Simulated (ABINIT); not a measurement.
PdS2:

```
Pd S
1.0
     3.58790    0.00000    0.00000
    -1.79395    3.10722    0.00000
     0.00000    0.00000    4.89803
Pd S
1 2
Cartesian
  0.0000 0.0000 2.4490
  1.7940 1.0357 3.8971
  1.7940 1.0357 1.0010
```

The cell was built by a generator and needn't be a form met in nature.

| Property | Result |
| --- | --- |
| Program | ABINIT 10.8.3 (patched build) |
| Task | single point |
| Functional | PBE |
| Potentials or basis | JTH PAW PBE v2.0 |
| Cutoff | 599 eV |
| k mesh | 9 × 9 × 6 |
| Occupations | fermi-dirac, width 0.05 eV |
| Spin | no spin polarisation |

On this cell: pressure 3.5 GPa; largest force 0.030 eV/Å; band gap on the k mesh none (metal or under the smearing width).

The same run follows on a disturbed copy (atoms moved at random, drawn with an rms of 0.05 Å):

```
Pd S
1.0
     3.58790    0.00000    0.00000
    -1.79395    3.10722    0.00000
     0.00000    0.00000    4.89803
Pd S
1 2
Direct
  0.00882 0.01602 0.50745
  0.67702 0.33503 0.79726
  0.66887 0.34091 0.20545
```

Task: What does the disturbed cell give?

Result: The energy (extrapolated to zero smearing) moves by +1.3 meV/atom; pressure 3.5 GPa; largest force 0.123 eV/Å; band gap on the k mesh none (metal or under the smearing width).

Forces on the atoms (eV/Å):
```
Pd   0.036 -0.070 -0.033
S   -0.092  0.073 -0.036
S    0.056 -0.003  0.069
```

Stress tensor (GPa, compression positive):
```
 3.81 -0.12 -0.13
-0.12  3.23  0.08
-0.13  0.08  3.57
```

Caveats: the atomic spheres overlap (some runs).

Time and hardware: of two timed runs behind this (PBE single point; inputs of 3 atoms), the shorter needed 72 s of wall time and the longer 5.8 min, on one thread of Arm Neoverse V2. Launch command: `abinit run.abi > log 2>&1`. The hosts were shared with other jobs, which can slow a run.
